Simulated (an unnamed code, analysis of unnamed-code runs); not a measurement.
# Li3As(001): segregation of Se_As

How does the energy of Se_As change with depth under the (001) face of Li3As? Model: a cell of 64 host atoms with 1 As taken out and 1 Se put in, a symmetric slab with vacuum.

Program: the unnamed code. Level of theory: plane-wave PAW DFT, PBEsol and LDA; a slab with vacuum, neutral defects. Results are calculated unless marked as measured.

**1. The starting structure**

The cell holds 64 atoms: 48 Li, 15 As and 1 Se. Its edges and angles: a = 8.683 Å, b = 8.683 Å, c = 27.000 Å, α = 90.0°, β = 90.0°, γ = 120.0°. It derives from Li3As (space group P6_3/mmc), repeated 2×2×1. Vacuum lies along c. Nearest the centre at fractional (0.166, 0.333, 0.716): Se16 at 0.00 Å, Li8 at 2.51 Å, Li56 at 2.51 Å, Li24 at 2.51 Å, Li11 at 2.62 Å, Li28 at 2.74 Å, Li44 at 2.74 Å, Li12 at 2.74 Å.

Structure file:

```xyz
64
Lattice="8.6829 0.0000 0.0000 -4.3415 7.5197 0.0000 0.0000 0.0000 27.0000" Properties=species:S:1:pos:R:3
Li   -0.0056    0.0062    7.7825
Li   -0.0051    0.0083   11.5551
Li    2.1725    1.2607   10.2778
Li   -0.0135    2.5157    6.5399
Li    0.0029    2.5091    9.0171
Li    2.1647    1.2608   12.8411
Li   -0.0074    0.0026   15.4442
Li   -0.0054   -0.0008   19.2084
Li    2.1677    1.2474   17.9815
Li   -0.0121    2.5064   14.1573
Li    0.0003    2.5131   16.7211
Li    2.1634    1.2542   20.4567
As    2.1646    1.2612    7.6535
As   -0.0058    2.5145   11.5751
As    2.1636    1.2563   15.4227
Se   -0.0047    2.5058   19.3441
Li   -2.1758    3.7649    7.8035
Li   -2.1767    3.7676   11.5691
Li   -0.0099    5.0215   10.2746
Li   -2.1729    6.2687    6.5379
Li   -2.1755    6.2804    9.0123
Li   -0.0043    5.0183   12.8397
Li   -2.1783    3.7632   15.4410
Li   -2.1760    3.7593   19.2071
Li   -0.0081    5.0183   17.9816
Li   -2.1847    6.2714   14.1544
Li   -2.1716    6.2714   16.7176
Li    0.0005    5.0069   20.4567
As   -0.0066    5.0197    7.6519
As   -2.1759    6.2740   11.5711
As   -0.0083    5.0172   15.4228
As   -2.1759    6.2657   19.3416
Li    4.3352    0.0070    7.7893
Li    4.3369    0.0065   11.5671
Li    6.5022    1.2625   10.2735
Li    4.3424    2.5132    6.5394
Li    4.3308    2.5146    9.0148
Li    6.5105    1.2560   12.8364
Li    4.3347    0.0041   15.4226
Li    4.3371   -0.0006   19.2131
Li    6.5038    1.2541   17.9781
Li    4.3429    2.5151   14.1574
Li    4.3296    2.5065   16.7192
Li    6.5099    1.2548   20.4558
As    6.5062    1.2584    7.6517
As    4.3360    2.5139   11.5742
As    6.5058    1.2563   15.4194
As    4.3366    2.5063   19.3425
Li    2.1652    3.7676    7.7790
Li    2.1650    3.7677   11.5572
Li    4.3392    5.0182   10.2736
Li    2.1627    6.2716    6.5400
Li    2.1653    6.2706    9.0159
Li    4.3306    5.0244   12.8358
Li    2.1621    3.7630   15.4204
Li    2.1665    3.7583   19.1971
Li    4.3396    5.0173   17.9760
Li    2.1676    6.2739   14.1556
Li    2.1562    6.2648   16.7190
Li    4.3319    5.0135   20.4527
As    4.3367    5.0195    7.6510
As    2.1655    6.2733   11.5731
As    4.3331    5.0162   15.4184
As    2.1658    6.2657   19.3418
```

The cell's shortest repeat is 8.7 Å.

**2. The clean slab**

The slab is cut stoichiometric, symmetric and without a dipole, at the in-plane lattice of the database's bulk structure, and all its atoms relax. Miller indices refer to pymatgen's conventional standard cell, whose axes can be ordered otherwise than in the space-group symbol.

File slab/input.yaml:

```yaml
crystal:
  lattice:
    - [4.341471, 0.0, 0.0]
    - [-2.170736, 3.759825, 0.0]
    - [0.0, 0.0, 27.0]
  atoms:
    - { symbol: Li, position: [0.0, 0.0, 0.2848442] }
    - { symbol: Li, position: [0.0, 0.0, 0.4282814] }
    - { symbol: Li, position: [0.6666667, 0.3333333, 0.3810088] }
    - { symbol: Li, position: [0.3333333, 0.6666667, 0.2375716] }
    - { symbol: Li, position: [0.3333333, 0.6666667, 0.3321168] }
    - { symbol: Li, position: [0.6666667, 0.3333333, 0.475554] }
    - { symbol: Li, position: [0.0, 0.0, 0.5717186] }
    - { symbol: Li, position: [0.0, 0.0, 0.7151558] }
    - { symbol: Li, position: [0.6666667, 0.3333333, 0.6678832] }
    - { symbol: Li, position: [0.3333333, 0.6666667, 0.524446] }
    - { symbol: Li, position: [0.3333333, 0.6666667, 0.6189912] }
    - { symbol: Li, position: [0.6666667, 0.3333333, 0.7624284] }
    - { symbol: As, position: [0.6666667, 0.3333333, 0.2848442] }
    - { symbol: As, position: [0.3333333, 0.6666667, 0.4282814] }
    - { symbol: As, position: [0.6666667, 0.3333333, 0.5717186] }
    - { symbol: As, position: [0.3333333, 0.6666667, 0.7151558] }
basis:
  ecutwfc: 420
  xc_grid: 2
hamiltonian:
  xc: pbesol
kpoints:
  mp_grid: { grid: [4, 4, 1] }
scf:
  occupations: { method: fermi_dirac, width: 0.01 }
  max_iter: 80
relax:
  f_tol: 0.01
  max_steps: 100
  random_displacement: { amplitude: 0.03, seed: 6738 }
output:
  forces: true
  eigenvalues: true
```

Launch:

```sh
> dft run input.yaml --threads 8 --pin off --max-ram 18841MiB --backend cpu --events-out ev --progress --plain --runs-dir out
```

Numbers of over 12 decimals in the logs are rounded to 6 here.

What it wrote:

```text
[... repeated set-up lines and file paths are left out, and long positions are rounded to six places ...]
The last accepted step is kept in <dir> (removed where the run ends without a failure and the disk answers)
Engine: dft, x86_64-unknown-linux-gnu
Pseudopotentials: kind: paw
Pseudopotential: Li, paw, valence charge 3, recommended cutoff 420 eV (normal), Li.paw
Pseudopotential: As, paw, valence charge 15, recommended cutoff 420 eV (normal), As.paw
Functional definition: PBEsol
  exchange = pbesol_x
  correlation = pbesol_c
Crystal: 16 atoms, lattice volume = 440.726 Å³
Basis set: ecut = 420 eV, 8617 PW (Γ), exchange–correlation on 60×60×384 points (8 copies of the dense FFT grid, shifted against one another)
Bands: 64, of which v1, the nominal top of the filled ones, is band 48 counted from 1 (47 counted from 0)
Symmetry: 1 space group operations
k-points: 10 of 16 (time reversal used)
Non-local potential: Li, projectors of the file, l = 0: 3, l = 1: 2, l = 2: 1
Non-local potential: As, projectors of the file, l = 0: 2, l = 1: 2, l = 2: 3, l = 3: 1
PAW form: soft (Blöchl's): semilocal exchange-correlation on the pseudo side does not see the compensation charge
PAW frozen core: As, regenerated for the run's functional, and the local potential with it (the file was generated under x = pbe(κ = 0.804, μ = 0.219515), c = pbe(β = 0.066725))
PAW one-centre angular grid: Li, 110 points (default); XC on 64 Gauss nodes
PAW one-centre angular grid: As, 590 points (default); XC on 64 Gauss nodes
Initial density: superposition of atomic densities (neutral atoms: chi_scale 0, normalization atom), corrected by the library's trained network
Initial wavefunctions: pseudopotential atomic-orbital guess
Functional: x = pbesol(κ = 0.804, μ = 0.123457), c = pbesol(β = 0.046)
SCF iter   1: F=—  HF=-21698.329350 eV  |F-HF|=—  |Δ(HF+E_count)|=         —  Δρ=1.71e-3  dr2=1.85e-2  ethr=1.77e-3  ⟨swp⟩=7.9  Hψ=2868  notcnv=0  defer=35
preconditioner: auto → Resta (q_TF=auto, 2.116 Å⁻¹)  ε∞=2.8  [insulator: Δε(μ)=1.111 eV  Ē_g=7.558 eV  σ=0.010 eV  W_gap=1.00  n_scr=84 (ndim 8)  ℏωp=10.0 eV  f_vac=0.401  D(μ)=0.00/eV (n_scr^D=0)  ε∞_Penn≈2.8  vacuum switching on, ρ_ref=4.1e-3 e/Å³]
SCF iter   2: F=—  HF=-21698.321149 eV  |F-HF|=—  |Δ(HF+E_count)|=   8.20e-3  Δρ=8.97e-4  dr2=4.66e-3  ethr=1.93e-5  ⟨swp⟩=4.0  Hψ=1326  notcnv=0  defer=104
SCF iter   3: F=—  HF=-21698.321171 eV  |F-HF|=—  |Δ(HF+E_count)|=   2.21e-5  Δρ=2.69e-4  dr2=1.34e-3  ethr=4.86e-6  ⟨swp⟩=2.8  Hψ=1106  notcnv=0  defer=104
SCF iter   4: F=—  HF=-21698.321277 eV  |F-HF|=—  |Δ(HF+E_count)|=   1.05e-4  Δρ=1.07e-4  dr2=1.54e-4  ethr=1.40e-6  ⟨swp⟩=2.2  Hψ=752  notcnv=0  defer=104
[...]
SCF converged after 2 iterations
Free energy (F): -21698.401320 eV
Harris-Foulkes:  -21698.401320 eV  (|F-HF|=4.57e-8)
Internal energy: -21698.401320 eV  (E = F + TS)
E sigma→0 (E₀):  -21698.401320 eV
Fermi energy:    1.940424 eV
--- Per-component energies (eV) ---
  E_band       = -2438.376985
  E_kinetic    = 681.363521
  E_local      = -54002.491288  (includes V_loc(G=0)·N_el)
  E_nonlocal   = -3069.274959
  E_hartree    = 26829.301236
  E_xc         = -444.327567
  E_vxc        = -485.462225  (∫ρ·V_xc dr)
  E_paw        = -7410.260681  (= ΣΔE_a)
  E_vpaw       = 778.903542  (= ΣTr[D̂ρ^β])
  E_aug_tail   = 0.000198  (compensation charges beyond the density's cutoff)
  E_ewald      = 15713.422504
  E_core_change = 3.865715  (= ΣΔE_core)
  E_smearing   = -0.000000  (= −TS)
  E_closure    = 0.000000  (closes the sum)
  Σ components = -21698.401320   (vs F -21698.401320, Δ=0.00e0)
--- Forces (eV/Å), atoms counted from 1 ---
  atom   1  Li    -0.00103633    -0.00064937     0.00744937
  atom   2  Li    -0.00212785     0.00014984     0.00283859
  atom   3  Li    -0.00085465     0.00043319    -0.00031104
  atom   4  Li     0.00208360    -0.00055003    -0.00761447
  atom   5  Li     0.00080453    -0.00090681     0.00643030
  atom   6  Li    -0.00089395     0.00014608    -0.00318184
  atom   7  Li    -0.00157011    -0.00172347    -0.00156103
  atom   8  Li     0.00068022    -0.00204469    -0.00694664
[...]
atom  13  As    -0.00058257    -0.00050720     0.00090033
  atom  14  As     0.00230734    -0.00067937    -0.00966508
  atom  15  As     0.00434544     0.00262291     0.00890126
  atom  16  As     0.00069749    -0.00021663     0.00023850
  max |Σ_I F_I| component: 8.72e-5 eV/Å
--- Band table (eV; the first three rows and the last of 10) ---
  k-point 0: bands = ["-44.6000", "-44.5994", "-43.8605", "-43.8576", [... 56 left out ...] "5.0591", "5.2666", "5.2679", "5.3120"]
  k-point 1: bands = ["-44.5999", "-44.5992", "-43.8569", "-43.8547", [... 56 left out ...] "6.3352", "6.5242", "6.7621", "6.8221"]
  [... further k-points left out ...]
--- Relaxed structure (4 steps of the walk, 4 accepted, 0 SCFs on fresh bases) ---
  F+E_penalty+E_count = -21698.40132034 eV   max|allowed force component| = 9.671e-3 eV/Å
  atoms:
    - { symbol: Li, position: [-0.000169, 0.002816, 0.288088] }
    - { symbol: Li, position: [-0.000298, 0.001745, 0.428122] }
    - { symbol: Li, position: [0.666447, 0.335466, 0.380508] }
    - { symbol: Li, position: [0.332878, 0.669587, 0.242118] }
    - { symbol: Li, position: [0.333092, 0.669186, 0.333776] }
    - { symbol: Li, position: [0.666165, 0.334625, 0.475506] }
    - { symbol: Li, position: [-0.001053, 0.000565, 0.571625] }
    - { symbol: Li, position: [-0.001318, -0.000338, 0.711697] }
    - { symbol: Li, position: [0.665305, 0.333298, 0.666033] }
    - { symbol: Li, position: [0.332648, 0.667676, 0.524295] }
    - { symbol: Li, position: [0.332183, 0.666767, 0.619273] }
    - { symbol: Li, position: [0.665337, 0.332282, 0.757723] }
    - { symbol: As, position: [0.666470, 0.336125, 0.283268] }
    - { symbol: As, position: [0.332896, 0.668435, 0.428643] }
    - { symbol: As, position: [0.665361, 0.333754, 0.571155] }
    - { symbol: As, position: [0.331989, 0.666253, 0.716522] }
```

It took 22 s on 8 threads of Intel Xeon Platinum 8259CL at 2.50GHz (Skylake/Cascade Lake), shared host; peak memory 1.3 GiB; 2.2 min of CPU time.

The steps of the relaxation:

```csv
step,energy less that of the first step (eV),largest force component (eV/Å)
1,0.0000,0.4826
2,-0.0514,0.2672
3,-0.0800,0.0100
4,-0.0800,0.0097
```

The atoms that moved most (Å, from the sites as typed, ahead of the random displacement, the mean shift of all atoms taken out):

| atom | dx | dy | dz | length |
| --- | --- | --- | --- | --- |
| Li4 | -0.003 | 0.007 | 0.126 | 0.126 |
| Li12 | 0.002 | -0.008 | -0.124 | 0.125 |
| Li8 | 0.001 | -0.006 | -0.091 | 0.091 |
| Li1 | -0.001 | 0.006 | 0.090 | 0.091 |
| Li5 | -0.001 | 0.005 | 0.048 | 0.048 |
| Li9 | 0.000 | -0.004 | -0.047 | 0.047 |
| As13 | -0.001 | 0.006 | -0.040 | 0.040 |
| As16 | 0.001 | -0.006 | 0.040 | 0.040 |

Final coordinates:

```xyz
16
Lattice="4.3415 0.0000 0.0000 -2.1707 3.7598 0.0000 0.0000 0.0000 27.0000" Properties=species:S:1:pos:R:3
Li   -0.0068    0.0106    7.7784
Li   -0.0051    0.0066   11.5593
Li    2.1652    1.2613   10.2737
Li   -0.0083    2.5175    6.5372
Li   -0.0065    2.5160    9.0120
Li    2.1658    1.2581   12.8387
Li   -0.0058    0.0021   15.4339
Li   -0.0050   -0.0013   19.2158
Li    2.1649    1.2531   17.9829
Li   -0.0052    2.5103   14.1560
Li   -0.0052    2.5069   16.7204
Li    2.1672    1.2493   20.4585
As    2.1638    1.2638    7.6482
As   -0.0057    2.5132   11.5734
As    2.1642    1.2549   15.4212
As   -0.0049    2.5050   19.3461
```

With the common shift taken out, atoms move by up to 0.13 Å from the bulk-cut sites, and by up to 0.13 Å along the normal.

On a dense mesh the slab's energy differs by 5 meV an atom, so the sampling is kept; the layers are compared at one sampling, where most of this error should cancel, which was not tested.

**3. Does the supercell reconstruct?**

The clean supercell is relaxed from displaced atoms, since a reconstruction that only the larger cell allows would otherwise be counted to the defect.

File pristine.relax/input.yaml:

```yaml
crystal:
  lattice:
    - [8.682942, 0.0, 0.0]
    - [-4.341472, 7.51965, 0.0]
    - [0.0, 0.0, 27.0]
  atoms:
    - { symbol: Li, position: [-8.43e-05, 0.0014082, 0.28808786] }
    - { symbol: Li, position: [-0.00014885, 0.00087274, 0.42812169] }
    - { symbol: Li, position: [0.33322356, 0.16773315, 0.38050766] }
    - { symbol: Li, position: [0.1664388, 0.33479331, 0.24211779] }
[... 54 atom lines left out ...]
    - { symbol: Li, position: [0.66609125, 0.83338367, 0.61927293] }
    - { symbol: Li, position: [0.83266842, 0.66614108, 0.75772329] }
    - { symbol: As, position: [0.83323506, 0.66806256, 0.28326754] }
    - { symbol: As, position: [0.66644808, 0.83421767, 0.42864337] }
    - { symbol: As, position: [0.83268048, 0.66687696, 0.57115492] }
    - { symbol: As, position: [0.66599456, 0.83312629, 0.71652247] }
basis:
  ecutwfc: 420
  xc_grid: 2
hamiltonian:
  xc: pbesol
kpoints:
  mp_grid: { grid: [2, 2, 1] }
scf:
  occupations: { method: fermi_dirac, width: 0.01 }
  max_iter: 100
output:
  forces: true
relax:
  f_tol: 0.015
  max_steps: 80
  random_displacement: { amplitude: 0.05, seed: 6747 }
```

What it wrote:

```text
[...]
Crystal: 64 atoms, lattice volume = 1762.902 Å³
Basis set: ecut = 420 eV, 34501 PW (Γ), exchange–correlation on 120×120×384 points (8 copies of the dense FFT grid, shifted against one another)
Bands: 256, of which v1, the nominal top of the filled ones, is band 192 counted from 1 (191 counted from 0)
Symmetry: 1 space group operations
k-points: 4
[...]
SCF iter   1: F=—  HF=-86793.376024 eV  |F-HF|=—  |Δ(HF+E_count)|=         —  Δρ=1.71e-3  dr2=6.79e-2  ethr=1.77e-3  ⟨swp⟩=6.8  Hψ=4182  notcnv=0  defer=146
[...]
SCF iter   6: F=-86793.346787 eV  HF=-86793.346785 eV  |F-HF|=2.06e-6  |Δ(HF+E_count)|=   1.52e-5  Δρ=1.04e-5  dr2=4.72e-6  ethr=1.46e-9  ⟨swp⟩=4.0  Hψ=3077  notcnv=0
SCF 1 converged in 6 iterations: F = -86793.346787 eV  dr2 = 4.72e-6
[...]
- { symbol: Li, position: [-0.001382, -0.000345, 0.572036] }
    - { symbol: Li, position: [-0.001378, -0.000791, 0.711452] }
[...]
- { symbol: As, position: [0.332443, 0.167024, 0.283494] }
    - { symbol: As, position: [0.165824, 0.333706, 0.428737] }
    - { symbol: As, position: [0.332005, 0.166378, 0.571241] }
    - { symbol: As, position: [0.165369, 0.332547, 0.716478] }
[...]
- { symbol: As, position: [0.332309, 0.666851, 0.283435] }
    - { symbol: As, position: [0.165871, 0.833657, 0.428589] }
    - { symbol: As, position: [0.331938, 0.666516, 0.571247] }
    - { symbol: As, position: [0.165316, 0.832548, 0.716386] }
[...]
- { symbol: Li, position: [0.832686, 0.666531, 0.665808] }
    - { symbol: Li, position: [0.666106, 0.833646, 0.524314] }
    - { symbol: Li, position: [0.664177, 0.832428, 0.619251] }
    - { symbol: Li, position: [0.831560, 0.666034, 0.757539] }
    - { symbol: As, position: [0.832505, 0.666832, 0.283403] }
    - { symbol: As, position: [0.665815, 0.833560, 0.428665] }
    - { symbol: As, position: [0.831873, 0.666391, 0.571081] }
    - { symbol: As, position: [0.665347, 0.832554, 0.716394] }
[key lines of the parts left out:]
SCF converged after 3 iterations
Free energy (F): -86793.605131 eV
Fermi energy:    1.939601 eV
```

It took 49 s on 8 threads; peak memory 8.3 GiB; 5.7 min of CPU time.

Atoms end at most 0.03 Å from the small cell's positions, so the small cell's structure is at least a local minimum.

(Part 1 of 3 ends here.)

[Logs are printed without paths, hosts, clocks, repeated set-up lines and the standing remarks that a program may print on its own settings, such as how far it seeks lower states.]

[Hosts, paths, dates, database ids (printed as entryN), source tags and the programs' standing remarks are cut or masked in the printed files.]

[Maps of the electrostatic potential energy from the unnamed code leave out the sawtooth potential of an applied field or a dipole correction, so their vacuum need not be flat.]
